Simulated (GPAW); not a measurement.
**Be K ELNES/XANES of BeS (F-43m) from DFT**

What does one-electron theory with a core hole give for the Be K edge of BeS (F-43m)?

Program: GPAW 26.7.0. Level of theory: X-ray absorption from dipole matrix elements to empty bands, plane-wave PAW PBE. Results are calculated unless marked as measured.

This is a report of a sequence of runs, with most program output left out.

The database entry behind the starting cell differs from later determinations by our own check (0.1 to 0.3 % short, probably kX units), so it need not match the best structure at ambient conditions.

## (1) The structure

The structure is cubic, space group F-43m (No. 216). Conventional cell: a = 4.850 Å, b = 4.850 Å, c = 4.850 Å, α = 90.00°, β = 90.00°, γ = 90.00°. S has 4 Be at 2.10 Å nearest. Be has 4 S at 2.10 Å nearest. Farther neighbours and most contacts between anions are not listed.

Coordinates:

```cif
data_structure
_symmetry_space_group_name_H-M 'F-43m'
_symmetry_Int_Tables_number 216
_cell_length_a 4.8500
_cell_length_b 4.8500
_cell_length_c 4.8500
_cell_angle_alpha 90.000
_cell_angle_beta 90.000
_cell_angle_gamma 90.000
_cell_volume 114.08
loop_
_atom_site_label
_atom_site_type_symbol
_atom_site_symmetry_multiplicity
_atom_site_Wyckoff_symbol
_atom_site_fract_x
_atom_site_fract_y
_atom_site_fract_z
_atom_site_occupancy
S1 S 4 c 0.25000 0.25000 0.25000 1
Be1 Be 4 a 0.00000 0.00000 0.00000 1
```

## (2) Ground state of the crystal

The ground state comes first: it tells whether the system has a gap, which decides how the excited electron is treated.

scf.py reads:

```python
import numpy as np
from ase import Atoms
from ase.parallel import parprint, paropen
from gpaw import GPAW, PW, FermiDirac, Mixer, MixerDif, setup_paths
from gpaw.test import gen
setup_paths.insert(0, '.')
gen('Be', name='nch1s', xcname='PBE', corehole=(1, 0, 0), write_xml=True)
from gpaw.mpi import world
world.barrier()

atoms = Atoms('SBe',
    cell=[[0, 2.425, 2.425],
     [2.425, 0, 2.425],
     [2.425, 2.425, 0]],
    scaled_positions=[[0.75, 0.75, 0.75],
     [0, 0, 0]],
    pbc=True)
atoms.calc = calc = GPAW(legacy_gpaw=True, mode=PW(430), xc='PBE', setups={1: 'nch1s'},
    kpts={'size': (9, 9, 9), 'gamma': True}, occupations=FermiDirac(0.05),
    charge=0, mixer=Mixer(0.1, 5, 50), maxiter=150,
    convergence={'density': 0.0001}, txt='scf.txt')
energy = atoms.get_potential_energy() + calc.get_reference_energy()
ef = calc.get_fermi_level()
out = dict(energy=energy, fermi=ef, forces=atoms.get_forces().tolist())
parprint(f'all-electron energy {energy:.4f} eV, Fermi level {ef:.4f} eV')
ev = np.array([[calc.get_eigenvalues(k, s) for k in range(len(calc.get_ibz_k_points()))] for s in range(calc.get_number_of_spins())])
out['homo'], out['lumo'], out['counts'] = ev[ev < ef].max(), ev[ev > ef].min(), sorted(set((ev < ef).sum((0, 2)).tolist()))
out['filled'] = (ev[:, 0] < ef).sum(1).tolist()
import json
with paropen('out.json', 'w') as f:
    json.dump(out, f)
```

On the command line:

```sh
> OMP_NUM_THREADS=1 mpirun -n 4 gpaw python scf.py
```

Elapsed: 3 s, on 4 MPI ranks of Arm Neoverse V2, shared host; peak memory 0.16 GiB.

The mesh shows a gap of 3.20 eV, so the hole is first treated in a charged cell, without the excited electron.

## (3) Spectrum without a core hole, Be atom 2

Without a hole the spectrum is the empty density of states of the right symmetry on the absorber, weighted by matrix elements. It needs only the small cell and serves as the baseline. The data set with a hole of occupation 0 only carries the core orbital.

The absorber has 4 S at 2.10 Å (tetrahedral, site symmetry -43m).

xas.py reads:

```python
import numpy as np
from ase import Atoms
from ase.parallel import parprint, paropen
from gpaw import GPAW, PW, FermiDirac, Mixer, MixerDif, setup_paths
from gpaw.test import gen
setup_paths.insert(0, '.')
gen('Be', name='nch1s', xcname='PBE', corehole=(1, 0, 0), write_xml=True)
from gpaw.mpi import world
world.barrier()

atoms = Atoms('SBe',
    cell=[[0, 2.425, 2.425],
     [2.425, 0, 2.425],
     [2.425, 2.425, 0]],
    scaled_positions=[[0.75, 0.75, 0.75],
     [0, 0, 0]],
    pbc=True)
atoms.calc = calc = GPAW(legacy_gpaw=True, mode=PW(430), xc='PBE', setups={1: 'nch1s'},
    kpts={'size': (9, 9, 9), 'gamma': True}, occupations=FermiDirac(0.02),
    charge=0, mixer=Mixer(0.1, 5, 50), maxiter=150,
    convergence={'density': 0.0001}, txt='scf.txt')
energy = atoms.get_potential_energy() + calc.get_reference_energy()
ef = calc.get_fermi_level()
out = dict(energy=energy, fermi=ef, forces=atoms.get_forces().tolist())
parprint(f'all-electron energy {energy:.4f} eV, Fermi level {ef:.4f} eV')
ev = np.array([[calc.get_eigenvalues(k, s) for k in range(len(calc.get_ibz_k_points()))] for s in range(calc.get_number_of_spins())])
out['homo'], out['lumo'], out['counts'] = ev[ev < ef].max(), ev[ev > ef].min(), sorted(set((ev < ef).sum((0, 2)).tolist()))
out['filled'] = (ev[:, 0] < ef).sum(1).tolist()

from ase.units import Ha
from gpaw.xas import dipole_matrix_elements
nb = int(calc.get_number_of_electrons() / 2) + 20
top = nb
nscf = calc.fixed_density(kpts={'size': (8, 8, 8), 'gamma': True},
    convergence={'eigenstates': 1.0}, txt='nscf.txt')
nscf.diagonalize_full_hamiltonian(nbands=nb)
cell = atoms.cell.array
ops = [cell.T @ U.T @ np.linalg.inv(cell.T) for U in nscf.wfs.kd.symmetry.op_scc]
filled = [4]  # bands filled in the ground state, by spin
E = np.arange(-25, 34, 0.1)
fwhm = np.interp(E, [4, 25], [0.9, 3.5])
Y, X, zero, highest = 0, 0, 1e9, 1e9
for spin in range(nscf.get_number_of_spins()):
    wfs = nscf.wfs
    A = dipole_matrix_elements(wfs.setups[1])
    eps = np.zeros((wfs.kd.nibzkpts, nb))
    d = np.zeros((3, A.shape[1], wfs.kd.nibzkpts, nb), complex)
    for kpt in wfs.kpt_u:
        if kpt.s == spin and 1 in kpt.P_ani:
            eps[kpt.k] = kpt.eps_n * Ha
            d[:, :, kpt.k] = (kpt.weight * wfs.nspins / 2) ** 0.5 * np.inner(A, kpt.P_ani[1])
    world.sum(eps)
    world.sum(d)
    T = np.einsum('amkn,bmkn->abkn', d, d.conj()).real
    T = sum(np.einsum('ai,ijkn,bj->abkn', R, T, R) for R in ops) / len(ops)
    empty = np.ones_like(eps, bool) & (np.arange(nb) >= filled[spin])
    zero, highest = min(zero, eps[empty].min()), min(highest, eps[:, top - 1].min())
    lines = [(eps, T, empty)] if spin == 0 else lines + [(eps, T, empty)]
for eps, T, empty in lines:
    f = np.einsum('aakn->akn', T).reshape(3, -1)
    x = eps.ravel() - zero
    w = np.interp(x, E, fwhm) / 2.35482
    g = np.exp(-0.5 * ((E[:, None] - x) / w) ** 2) / (w * (2 * np.pi) ** 0.5)
    Y = Y + (f * empty.ravel()) @ g.T
    X = X + (f * ~empty.ravel()) @ g.T
out.update(E=E.round(2).tolist(), xas=Y.tolist(), xes=X.tolist(), zero=zero, valid=highest - zero, nk=len(eps), nb=nb)
for i in range(0, len(E), 10):
    parprint(f'{E[i]:7.2f}', *(f'{v:10.3e}' for v in Y[:, i]))
import json
with paropen('out.json', 'w') as f:
    json.dump(out, f)
```

On the command line:

```sh
> OMP_NUM_THREADS=1 mpirun -n 4 gpaw python xas.py
```

Wall time 6.9 s (4 MPI ranks); peak memory 0.2 GiB; 27 s of CPU time.

The Be K spectrum, Be atom 2, no core hole (energy from the lowest empty level; intensity scaled to a mean of 1 over the first 20 eV):

```
E (eV)  intensity
 -2.00       0.00
 -1.25       0.00
 -0.50       0.01
  0.25       0.07
  1.00       0.24
  1.75       0.57
  2.50       1.27
  3.25       1.56
  4.00       1.62
  4.75       0.95
  5.50       1.24
  6.25       1.13
  7.00       0.65
  7.75       1.17
  8.50       1.14
  9.25       0.73
 10.00       0.67
 10.75       0.95
 11.50       1.18
 12.25       1.25
 13.00       1.26
 13.75       1.24
 14.50       1.17
 15.25       1.06
 16.00       1.01
 16.75       1.01
 17.50       0.98
 18.25       0.91
 19.00       0.87
 19.75       0.82
 20.50       0.75
 21.25       0.66
 22.00       0.58
 22.75       0.55
 23.50       0.55
 24.25       0.57
 25.00       0.61
 25.75       0.65
 26.50       0.69
 27.25       0.69
 28.00       0.66
 28.75       0.62
 29.50       0.61
 30.25       0.64
 31.00       0.68
```

Main maxima below 24 eV (height): 3.7 eV (1.74), 5.8 eV (1.38), 8.1 eV (1.26) and 13.2 eV (1.26). A K edge sees empty p states on the absorber.

The same matrix elements for filled bands give the Be K emission of Be atom 2 (ground-state approximation; energy from the lowest empty level, largest value 1):

```
E (eV)  emission
-24.00      0.00
-23.25      0.00
-22.50      0.00
-21.75      0.00
-21.00      0.00
-20.25      0.00
-19.50      0.00
-18.75      0.00
-18.00      0.00
-17.25      0.00
-16.50      0.01
-15.75      0.09
-15.00      0.24
-14.25      0.08
-13.50      0.00
-12.75      0.00
-12.00      0.00
-11.25      0.00
-10.50      0.00
 -9.75      0.00
 -9.00      0.05
 -8.25      0.23
 -7.50      0.31
 -6.75      0.40
 -6.00      0.77
 -5.25      1.00
 -4.50      0.89
 -3.75      0.42
 -3.00      0.07
 -2.25      0.00
 -1.50      0.00
 -0.75      0.00
  0.00      0.00
  0.75      0.00
  1.50      0.00
  2.25      0.00
  3.00      0.00
```

Emission maxima: -15.0 eV (0.24) and -5.2 eV (1.00).

## (4) Reference energy of the supercell

The photon energy needs a difference of total energies, so the cell and mesh of the coming hole run are first run without a hole.

scf.py: that of step 2 with these lines changed.

```diff
@@ -10,11 +10,25 @@
 
-atoms = Atoms('SBe',
-    cell=[[0, 2.425, 2.425],
-     [2.425, 0, 2.425],
-     [2.425, 2.425, 0]],
-    scaled_positions=[[0.75, 0.75, 0.75],
-     [0, 0, 0]],
+atoms = Atoms('S8Be8',
+    cell=[[0, 4.85, 4.85],
+     [4.85, 0, 4.85],
+     [4.85, 4.85, 0]],
+    scaled_positions=[[0.375, 0.375, 0.375],
+     [0.375, 0.375, 0.875],
+     [0.375, 0.875, 0.375],
+     [0.875, 0.375, 0.375],
+     [0.375, 0.875, 0.875],
+     [0.875, 0.375, 0.875],
+     [0.875, 0.875, 0.375],
+     [0.875, 0.875, 0.875],
+     [0, 0, 0],
+     [0, 0, 0.5],
+     [0, 0.5, 0],
+     [0.5, 0, 0],
+     [0, 0.5, 0.5],
+     [0.5, 0, 0.5],
+     [0.5, 0.5, 0],
+     [0.5, 0.5, 0.5]],
     pbc=True)
-atoms.calc = calc = GPAW(legacy_gpaw=True, mode=PW(430), xc='PBE', setups={1: 'nch1s'},
-    kpts={'size': (9, 9, 9), 'gamma': True}, occupations=FermiDirac(0.05),
+atoms.calc = calc = GPAW(legacy_gpaw=True, mode=PW(430), xc='PBE', setups={8: 'nch1s'},
+    kpts={'size': (3, 3, 3), 'gamma': True}, occupations=FermiDirac(0.02),
     charge=0, mixer=Mixer(0.1, 5, 50), maxiter=150,
```

On the command line:

```sh
> OMP_NUM_THREADS=1 mpirun -n 4 gpaw python scf.py
```

Wall time 9.6 s (4 MPI ranks); peak memory 0.27 GiB; 38 s of CPU time.

Reference energy: -90125.755 eV with the cores included.

## (5) Spectrum with FCH, Be atom 2

The holes are 6.9 Å apart. In GPAW the data set carries the hole's charge, so charge=0 means a charged cell and charge=-1 a neutral one. The excited electron is left out and a uniform background balances the charge. After the field has converged, empty bands are computed with the density fixed and the dipole matrix elements are summed.

xas.py: that of step 3 with these lines changed.

```diff
@@ -6,3 +6,3 @@
 setup_paths.insert(0, '.')
-gen('Be', name='nch1s', xcname='PBE', corehole=(1, 0, 0), write_xml=True)
+gen('Be', name='fch1s', xcname='PBE', corehole=(1, 0, 1), write_xml=True)
 from gpaw.mpi import world
@@ -10,11 +10,25 @@
 
-atoms = Atoms('SBe',
-    cell=[[0, 2.425, 2.425],
-     [2.425, 0, 2.425],
-     [2.425, 2.425, 0]],
-    scaled_positions=[[0.75, 0.75, 0.75],
-     [0, 0, 0]],
+atoms = Atoms('S8Be8',
+    cell=[[0, 4.85, 4.85],
+     [4.85, 0, 4.85],
+     [4.85, 4.85, 0]],
+    scaled_positions=[[0.375, 0.375, 0.375],
+     [0.375, 0.375, 0.875],
+     [0.375, 0.875, 0.375],
+     [0.875, 0.375, 0.375],
+     [0.375, 0.875, 0.875],
+     [0.875, 0.375, 0.875],
+     [0.875, 0.875, 0.375],
+     [0.875, 0.875, 0.875],
+     [0, 0, 0],
+     [0, 0, 0.5],
+     [0, 0.5, 0],
+     [0.5, 0, 0],
+     [0, 0.5, 0.5],
+     [0.5, 0, 0.5],
+     [0.5, 0.5, 0],
+     [0.5, 0.5, 0.5]],
     pbc=True)
-atoms.calc = calc = GPAW(legacy_gpaw=True, mode=PW(430), xc='PBE', setups={1: 'nch1s'},
-    kpts={'size': (9, 9, 9), 'gamma': True}, occupations=FermiDirac(0.02),
+atoms.calc = calc = GPAW(legacy_gpaw=True, mode=PW(430), xc='PBE', setups={8: 'fch1s'},
+    kpts={'size': (3, 3, 3), 'gamma': True}, occupations=FermiDirac(0.02),
     charge=0, mixer=Mixer(0.1, 5, 50), maxiter=150,
@@ -31,11 +45,10 @@
 from gpaw.xas import dipole_matrix_elements
-nb = int(calc.get_number_of_electrons() / 2) + 20
-top = nb
-nscf = calc.fixed_density(kpts={'size': (8, 8, 8), 'gamma': True},
-    convergence={'eigenstates': 1.0}, txt='nscf.txt')
-nscf.diagonalize_full_hamiltonian(nbands=nb)
+nb = int(calc.get_number_of_electrons() / 2) + 138
+top, nb = nb, nb + 8 + nb // 12
+nscf = calc.fixed_density(kpts={'size': (4, 4, 4), 'gamma': True}, nbands=nb,
+    convergence={'bands': top, 'eigenstates': 1e-5}, maxiter=60, txt='nscf.txt')
 cell = atoms.cell.array
 ops = [cell.T @ U.T @ np.linalg.inv(cell.T) for U in nscf.wfs.kd.symmetry.op_scc]
-filled = [4]  # bands filled in the ground state, by spin
-E = np.arange(-25, 34, 0.1)
+filled = [32]  # bands filled in the ground state, by spin
+E = np.arange(-6, 34, 0.1)
 fwhm = np.interp(E, [4, 25], [0.9, 3.5])
@@ -44,3 +57,3 @@
     wfs = nscf.wfs
-    A = dipole_matrix_elements(wfs.setups[1])
+    A = dipole_matrix_elements(wfs.setups[8])
     eps = np.zeros((wfs.kd.nibzkpts, nb))
@@ -48,5 +61,5 @@
     for kpt in wfs.kpt_u:
-        if kpt.s == spin and 1 in kpt.P_ani:
+        if kpt.s == spin and 8 in kpt.P_ani:
             eps[kpt.k] = kpt.eps_n * Ha
-            d[:, :, kpt.k] = (kpt.weight * wfs.nspins / 2) ** 0.5 * np.inner(A, kpt.P_ani[1])
+            d[:, :, kpt.k] = (kpt.weight * wfs.nspins / 2) ** 0.5 * np.inner(A, kpt.P_ani[8])
     world.sum(eps)
```

On the command line:

```sh
> OMP_NUM_THREADS=1 mpirun -n 4 gpaw python xas.py
```

The job ended after 56 s (4 MPI ranks; peak memory 0.36 GiB).

The Be K spectrum, Be atom 2, full core hole (charged cell) (energy from the lowest empty level; intensity scaled to a mean of 1 over the first 20 eV):

```
E (eV)  intensity
  -2.0       0.00
  -1.5       0.00
  -1.0       0.01
  -0.5       0.22
   0.0       1.30
   0.5       2.39
   1.0       2.04
   1.5       2.53
   2.0       3.04
   2.5       2.68
   3.0       1.85
   3.5       1.18
   4.0       0.86
   4.5       0.66
   5.0       0.58
   5.5       0.65
   6.0       0.74
   6.5       0.86
   7.0       0.99
   7.5       0.87
   8.0       0.64
   8.5       0.52
   9.0       0.60
   9.5       0.88
  10.0       1.18
  10.5       1.31
  11.0       1.19
  11.5       0.94
  12.0       0.71
  12.5       0.61
  13.0       0.60
  13.5       0.64
  14.0       0.70
  14.5       0.74
  15.0       0.76
  15.5       0.76
  16.0       0.73
  16.5       0.67
  17.0       0.59
  17.5       0.53
  18.0       0.48
  18.5       0.44
  19.0       0.42
  19.5       0.41
  20.0       0.41
  20.5       0.40
  21.0       0.40
  21.5       0.40
  22.0       0.41
  22.5       0.42
  23.0       0.43
  23.5       0.44
  24.0       0.46
  24.5       0.47
  25.0       0.49
  25.5       0.50
  26.0       0.50
  26.5       0.50
  27.0       0.48
  27.5       0.47
```

Main maxima below 24 eV (height): 0.5 eV (2.39), 2.0 eV (3.04), 7.0 eV (0.99), 10.5 eV (1.31) and 15.2 eV (0.77). 

The hole costs E(hole) − E(ground) = 111.11 eV, and the lowest empty level of the hole cell on the spectrum's mesh lies at 7.58 eV, which puts the zero at 118.70 eV. One term is added: -4.47 eV, since the hole is spin-paired here and a spin-polarised one costs that much less in the free atom (computed apart). The photon energy is then 114.23 eV. The tabulated edge of the element is 111.5 eV. The functional and the charged cell's background leave an error of a few eV in such absolute values.

## (6) Spectrum with XCH, Be atom 2

The holes are 6.9 Å apart. In GPAW the data set carries the hole's charge, so charge=0 means a charged cell and charge=-1 a neutral one. The excited electron is kept in the cell, where it fills the lowest empty states and screens the hole. After the field has converged, empty bands are computed with the density fixed and the dipole matrix elements are summed.

Changed against the first core-hole run: core hole to XCH, with the smearing that suits a partly filled band.

xas.py: that of step 5 with these lines changed.

```diff
@@ -32,4 +32,4 @@
 atoms.calc = calc = GPAW(legacy_gpaw=True, mode=PW(430), xc='PBE', setups={8: 'fch1s'},
-    kpts={'size': (3, 3, 3), 'gamma': True}, occupations=FermiDirac(0.02),
-    charge=0, mixer=Mixer(0.1, 5, 50), maxiter=150,
+    kpts={'size': (3, 3, 3), 'gamma': True}, occupations=FermiDirac(0.04),
+    charge=-1, mixer=Mixer(0.1, 5, 50), maxiter=150,
     convergence={'density': 0.0001}, txt='scf.txt')
```

It took 56 s on 4 MPI ranks; peak memory 0.37 GiB.

```
E (eV)  first run  this run
  -2.0       0.00      0.00
  -1.0       0.01      0.00
   0.0       1.30      0.52
   1.0       2.04      1.96
   2.0       3.04      2.55
   3.0       1.85      2.40
   4.0       0.86      1.07
   5.0       0.58      0.66
   6.0       0.74      0.73
   7.0       0.99      1.02
   8.0       0.64      0.73
   9.0       0.60      0.55
  10.0       1.18      1.09
  11.0       1.19      1.28
  12.0       0.71      0.86
  13.0       0.60      0.68
  14.0       0.70      0.69
  15.0       0.76      0.72
  16.0       0.73      0.73
  17.0       0.59      0.64
  18.0       0.48      0.52
  19.0       0.42      0.46
  20.0       0.41      0.42
  21.0       0.40      0.41
  22.0       0.41      0.41
  23.0       0.43      0.43
  24.0       0.46      0.46
  25.0       0.49      0.50
  26.0       0.50      0.52
  27.0       0.48      0.50
```

Against the first run the r.m.s. difference is 21 %. A shift of +0.4 eV leaves 9 %. The highest intensity below 16 eV goes from 2.0 eV (3.04) to 2.5 eV (2.86).

The photon energy of the zero moves by +0.21 eV.

## (7) Spectrum with HCH, Be atom 2

The holes are 6.9 Å apart. The data set carries half a charge, which charge=0 leaves uncompensated but for the background. Half a hole is Slater's transition state, a compromise that weakens the attraction. After the field has converged, empty bands are computed with the density fixed and the dipole matrix elements are summed.

Changed against the first core-hole run: core hole from full to half.

xas.py: that of step 6 with these lines changed.

```diff
@@ -6,3 +6,3 @@
 setup_paths.insert(0, '.')
-gen('Be', name='fch1s', xcname='PBE', corehole=(1, 0, 1), write_xml=True)
+gen('Be', name='hch1s', xcname='PBE', corehole=(1, 0, 0.5), write_xml=True)
 from gpaw.mpi import world
@@ -31,5 +31,5 @@
     pbc=True)
-atoms.calc = calc = GPAW(legacy_gpaw=True, mode=PW(430), xc='PBE', setups={8: 'fch1s'},
-    kpts={'size': (3, 3, 3), 'gamma': True}, occupations=FermiDirac(0.04),
-    charge=-1, mixer=Mixer(0.1, 5, 50), maxiter=150,
+atoms.calc = calc = GPAW(legacy_gpaw=True, mode=PW(430), xc='PBE', setups={8: 'hch1s'},
+    kpts={'size': (3, 3, 3), 'gamma': True}, occupations=FermiDirac(0.02),
+    charge=0, mixer=Mixer(0.1, 5, 50), maxiter=150,
     convergence={'density': 0.0001}, txt='scf.txt')
```

Run time: 57 s. Hardware: 4 MPI ranks; peak memory 0.37 GiB; 3.8 min of CPU time.

```
E (eV)  first run  this run
  -2.0       0.00      0.00
  -1.0       0.01      0.00
   0.0       1.30      0.13
   1.0       2.04      1.18
   2.0       3.04      1.75
   3.0       1.85      2.14
   4.0       0.86      1.55
   5.0       0.58      0.92
   6.0       0.74      0.78
   7.0       0.99      1.01
   8.0       0.64      0.96
   9.0       0.60      0.54
  10.0       1.18      0.89
  11.0       1.19      1.32
  12.0       0.71      1.13
  13.0       0.60      0.90
  14.0       0.70      0.84
  15.0       0.76      0.83
  16.0       0.73      0.85
  17.0       0.59      0.79
  18.0       0.48      0.67
  19.0       0.42      0.59
  20.0       0.41      0.53
  21.0       0.40      0.47
  22.0       0.41      0.45
  23.0       0.43      0.46
  24.0       0.46      0.49
  25.0       0.49      0.54
  26.0       0.50      0.57
  27.0       0.48      0.56
```

The scaled spectrum changes by 44 % r.m.s. A shift of +1.0 eV leaves 25 %. The highest intensity below 16 eV goes from 2.0 eV (3.04) to 3.0 eV (2.14).

## (8) Reference energy of the cell

The cell and mesh change for the next run, so it gets a reference energy of its own.

scf.py: that of step 4 with these lines changed.

```diff
@@ -10,25 +10,11 @@
 
-atoms = Atoms('S8Be8',
-    cell=[[0, 4.85, 4.85],
-     [4.85, 0, 4.85],
-     [4.85, 4.85, 0]],
-    scaled_positions=[[0.375, 0.375, 0.375],
-     [0.375, 0.375, 0.875],
-     [0.375, 0.875, 0.375],
-     [0.875, 0.375, 0.375],
-     [0.375, 0.875, 0.875],
-     [0.875, 0.375, 0.875],
-     [0.875, 0.875, 0.375],
-     [0.875, 0.875, 0.875],
-     [0, 0, 0],
-     [0, 0, 0.5],
-     [0, 0.5, 0],
-     [0.5, 0, 0],
-     [0, 0.5, 0.5],
-     [0.5, 0, 0.5],
-     [0.5, 0.5, 0],
-     [0.5, 0.5, 0.5]],
+atoms = Atoms('SBe',
+    cell=[[0, 2.425, 2.425],
+     [2.425, 0, 2.425],
+     [2.425, 2.425, 0]],
+    scaled_positions=[[0.75, 0.75, 0.75],
+     [0, 0, 0]],
     pbc=True)
-atoms.calc = calc = GPAW(legacy_gpaw=True, mode=PW(430), xc='PBE', setups={8: 'nch1s'},
-    kpts={'size': (3, 3, 3), 'gamma': True}, occupations=FermiDirac(0.02),
+atoms.calc = calc = GPAW(legacy_gpaw=True, mode=PW(430), xc='PBE', setups={1: 'nch1s'},
+    kpts={'size': (6, 6, 6), 'gamma': True}, occupations=FermiDirac(0.02),
     charge=0, mixer=Mixer(0.1, 5, 50), maxiter=150,
```

On the command line:

```sh
> OMP_NUM_THREADS=1 mpirun -n 4 gpaw python scf.py
```

Elapsed: 2.7 s, on 4 MPI ranks; peak memory 0.15 GiB; 10 s of CPU time.

(Part 1 of 2 ends here.)

[Logs are printed without paths, hosts, clocks, repeated set-up lines and the standing remarks that a program may print on its own settings, such as how far it seeks lower states.]

[Hosts, paths, dates, database ids (printed as entryN), source tags and the programs' standing remarks are cut or masked in the printed files.]

[Lists of maxima count a maximum above −3 eV only where it reaches 4 % of the highest in the window and stands out from its surroundings by 2 % of it (1.5 % where it reaches 55 %); shoulders and weaker maxima are passed over, and of the rest the first, up to two pre-edge ones and the few strongest are named.]
